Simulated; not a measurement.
## Mg started in the widest void in zincblende GaN, 65 atoms, charge +1

Method: DFT, PBEsol, PAW, plane waves.

Command:

```sh
dft run in.yaml --threads 8 --pin off --max-ram 118750MiB --runs-dir r --events-out ev --progress --plain --backend cuda --devices 0,
```

The input less its lattice and atoms (starting moments on atoms near the defect: 1 μB in all):

```yaml
crystal:
  symmetry: { detect: false }
kpoints:
  mp_grid: { grid: [1, 1, 1], shift: [0.25, 0.25, 0.25] }
hamiltonian:
  xc: pbesol
total_charge: 1
magnetization:
  spin_polarized: true
scf:
  occupations: { method: fermi_dirac, width: 0.01 }
relax:
  f_tol: 0.03
  max_steps: 80
  escape_saddle: false
  adjacent_minimum: "off"
output:
  forces: true
  eigenvalues: true
  populations: true
  charged_corrections: { epsilon: 9.7 }
```

Start:

```
Ga N Mg
1.0
     8.99624    0.00000    0.00000
     0.00000    8.99624    0.00000
     0.00000    0.00000    8.99624
Ga N Mg
32 32 1
Direct
  0.00155 0.99749 0.99759
  0.99957 0.00304 0.49844
  0.00376 0.50424 0.99761
  0.99926 0.49969 0.49755
  0.50143 0.99894 0.00018
  0.49938 0.00822 0.49849
  0.50240 0.49767 0.00191
  0.50035 0.50035 0.49909
  0.25083 0.24929 0.99890
  0.25071 0.24913 0.49723
  0.24933 0.75264 0.00026
  0.25056 0.74694 0.49967
  0.74872 0.25114 0.00151
  0.74993 0.24951 0.50275
  0.75173 0.74710 0.00298
  0.75104 0.74798 0.49976
  0.25002 0.99683 0.24999
  0.24995 0.00059 0.75119
  0.25026 0.50179 0.25456
  0.24936 0.50109 0.75128
  0.74886 0.99956 0.25058
  0.74871 0.00044 0.74589
  0.75238 0.49857 0.25057
  0.75003 0.49894 0.75131
  0.99864 0.25128 0.24870
  0.99676 0.24681 0.75174
  0.99848 0.74701 0.25020
  0.99692 0.75271 0.74918
  0.49808 0.24924 0.24996
  0.49835 0.24923 0.75377
  0.50155 0.74811 0.25202
  0.50167 0.75053 0.75446
  0.12766 0.12142 0.12466
  0.12192 0.12338 0.62435
  0.12739 0.62948 0.12490
  0.12495 0.62506 0.62370
  0.62508 0.12489 0.12207
  0.62360 0.12819 0.62536
  0.62220 0.62578 0.12546
  0.62620 0.62241 0.62328
  0.37649 0.37003 0.12168
  0.37499 0.37647 0.62495
  0.37659 0.87225 0.12514
  0.37346 0.87313 0.62626
  0.87808 0.37204 0.12664
  0.87372 0.37728 0.62266
  0.87435 0.87889 0.12259
  0.87674 0.87299 0.62208
  0.37620 0.12255 0.37495
  0.37637 0.12638 0.87416
  0.37314 0.62768 0.37468
  0.37347 0.62290 0.87405
  0.87269 0.12097 0.37583
  0.87190 0.12336 0.87292
  0.87231 0.62233 0.37169
  0.87254 0.62681 0.87498
  0.12421 0.37696 0.37845
  0.12652 0.37402 0.87613
  0.12337 0.87349 0.37284
  0.12434 0.87767 0.87408
  0.62469 0.37344 0.37614
  0.62595 0.37259 0.87741
  0.62319 0.87483 0.37317
  0.62664 0.87589 0.87894
  0.37407 0.37833 0.37420
```

Steps:

```json
{"step": "start", "energy less the first (eV)": "0.000", "largest force component (eV/Å)": "7.217"}
{"step": "1", "energy less the first (eV)": "-5.868", "largest force component (eV/Å)": "2.773"}
{"step": "2", "energy less the first (eV)": "-7.007", "largest force component (eV/Å)": "0.322"}
{"step": "3", "energy less the first (eV)": "-7.045", "largest force component (eV/Å)": "0.067"}
{"step": "4", "energy less the first (eV)": "-7.048", "largest force component (eV/Å)": "0.022"}
```

A structure on the way, about -7.01 eV from the start:

```
Ga N Mg
1.0
     8.99624    0.00000    0.00000
     0.00000    8.99624    0.00000
     0.00000    0.00000    8.99624
Ga N Mg
32 32 1
Cartesian
  8.9941 8.9864 8.9934
  8.9627 8.9686 4.4871
  8.9680 4.4909 8.9556
  0.0107 4.4955 4.5041
  4.4950 8.9603 8.9632
  4.4975 0.0138 4.4987
  4.5027 4.4994 0.0122
  4.6744 4.6573 4.6749
  2.2435 2.2455 0.0116
  2.0833 2.0762 4.6594
  2.2572 6.7797 8.9629
  2.2455 6.7357 4.5059
  6.7755 2.2545 8.9621
  6.7372 2.2429 4.5063
  6.7508 6.7440 0.0003
  6.7800 6.7798 4.4935
  2.2359 0.0003 2.2396
  2.2569 8.9593 6.7788
  2.0695 4.6810 2.0937
  2.2437 4.5029 6.7396
  6.7797 8.9613 2.2581
  6.7481 8.9929 6.7483
  6.7431 4.5020 2.2457
  6.7831 4.4883 6.7819
  0.0014 2.2447 2.2317
  8.9622 2.2471 6.7829
  8.9588 6.7799 2.2574
  8.9913 6.7520 6.7447
  4.6565 2.0743 2.0822
  4.4993 2.2378 6.7447
  4.5060 6.7395 2.2443
  4.4903 6.7802 6.7841
  1.1239 1.1209 1.1235
  1.0306 1.0288 5.7095
  1.0264 5.7183 1.0256
  1.1223 5.6201 5.6212
  5.7137 1.0314 1.0294
  5.6216 1.1188 5.6212
  5.6183 5.6204 1.1227
  5.7215 5.7153 5.7185
  3.3729 3.3651 1.1976
  3.3732 3.3717 5.5487
  3.3717 7.8691 1.1295
  3.3725 7.8667 5.6125
  7.8719 3.3689 1.1342
  7.8698 3.3715 5.6103
  7.8677 7.8722 1.1130
  7.8724 7.8674 5.6291
  3.3737 1.1851 3.3763
  3.3714 1.1353 7.8688
  3.3690 5.5524 3.3709
  3.3714 5.6058 7.8669
  7.8695 1.1306 3.3723
  7.8693 1.1136 7.8682
  7.8682 5.6072 3.3693
  7.8705 5.6303 7.8728
  1.1956 3.3735 3.3742
  1.1337 3.3696 7.8718
  1.1306 7.8677 3.3703
  1.1143 7.8717 7.8706
  5.5471 3.3699 3.3704
  5.6124 3.3717 7.8721
  5.6091 7.8683 3.3707
  5.6296 7.8682 7.8707
  3.3713 3.3889 3.3700
```

End:

```xyz
65
Lattice="8.9962 0.0000 0.0000 0.0000 8.9962 0.0000 0.0000 0.0000 8.9962" Properties=species:S:1:pos:R:3 pbc="T T T"
Ga    8.9950    8.9947    8.9960
Ga    8.9576    8.9569    4.4900
Ga    8.9568    4.4882    8.9575
Ga    0.0062    4.5005    4.5025
Ga    4.4891    8.9570    8.9584
Ga    4.5009    0.0073    4.5013
Ga    4.5016    4.5003    0.0071
Ga    4.6804    4.6788    4.6811
Ga    2.2443    2.2431    0.0081
Ga    2.0684    2.0669    4.6753
Ga    2.2541    6.7833    8.9581
Ga    2.2432    6.7383    4.5021
Ga    6.7834    2.2537    8.9587
Ga    6.7381    2.2425    4.5010
Ga    6.7467    6.7466    8.9960
Ga    6.7849    6.7846    4.4897
Ga    2.2444    0.0064    2.2449
Ga    2.2544    8.9576    6.7845
Ga    2.0665    4.6745    2.0673
Ga    2.2427    4.5002    6.7395
Ga    6.7836    8.9573    2.2551
Ga    6.7467    8.9954    6.7475
Ga    6.7388    4.4999    2.2435
Ga    6.7848    4.4885    6.7854
Ga    0.0073    2.2428    2.2450
Ga    8.9579    2.2532    6.7844
Ga    8.9576    6.7834    2.2547
Ga    8.9951    6.7469    6.7479
Ga    4.6752    2.0671    2.0690
Ga    4.5004    2.2425    6.7387
Ga    4.5012    6.7380    2.2439
Ga    4.4891    6.7847    6.7854
N     1.1221    1.1204    1.1224
N     1.0185    1.0165    5.7247
N     1.0169    5.7236    1.0173
N     1.1205    5.6222    5.6239
N     5.7246    1.0170    1.0187
N     5.6225    1.1205    5.6227
N     5.6229    5.6219    1.1212
N     5.7293    5.7282    5.7298
N     3.3731    3.3699    1.1844
N     3.3709    3.3699    5.5610
N     3.3715    7.8687    1.1305
N     3.3720    7.8696    5.6136
N     7.8706    3.3703    1.1306
N     7.8697    3.3703    5.6138
N     7.8700    7.8696    1.1126
N     7.8704    7.8698    5.6327
N     3.3723    1.1835    3.3718
N     3.3718    1.1290    7.8708
N     3.3717    5.5596    3.3722
N     3.3715    5.6123    7.8706
N     7.8705    1.1286    3.3723
N     7.8700    1.1113    7.8711
N     7.8703    5.6122    3.3720
N     7.8700    5.6313    7.8709
N     1.1839    3.3701    3.3733
N     1.1300    3.3703    7.8710
N     1.1302    7.8685    3.3720
N     1.1120    7.8696    7.8709
N     5.5607    3.3700    3.3713
N     5.6132    3.3706    7.8700
N     5.6133    7.8693    3.3723
N     5.6320    7.8700    7.8709
Mg    3.3751    3.3752    3.3753
```

Self-consistency was reached.

Time: 7.4 s of wall time on one NVIDIA GB300 with 8 processor threads, on a host shared with other runs; peak host memory 2 GiB.

Problem. How much energy did the relaxation gain, and which atom moved most?

Solution. 7.05 eV in 4 steps, from a start with small random displacements (neighbours that lie too close to an added atom are first pushed off); atom 19 (Ga) moved 0.33 Å, the median atom 0.04 Å (drift of the whole cell removed).

The moment started at 1 μB and ended at 0.8 μB; no other spin state is shown. The one k point has no symmetry partners, which can distort the end along one axis.
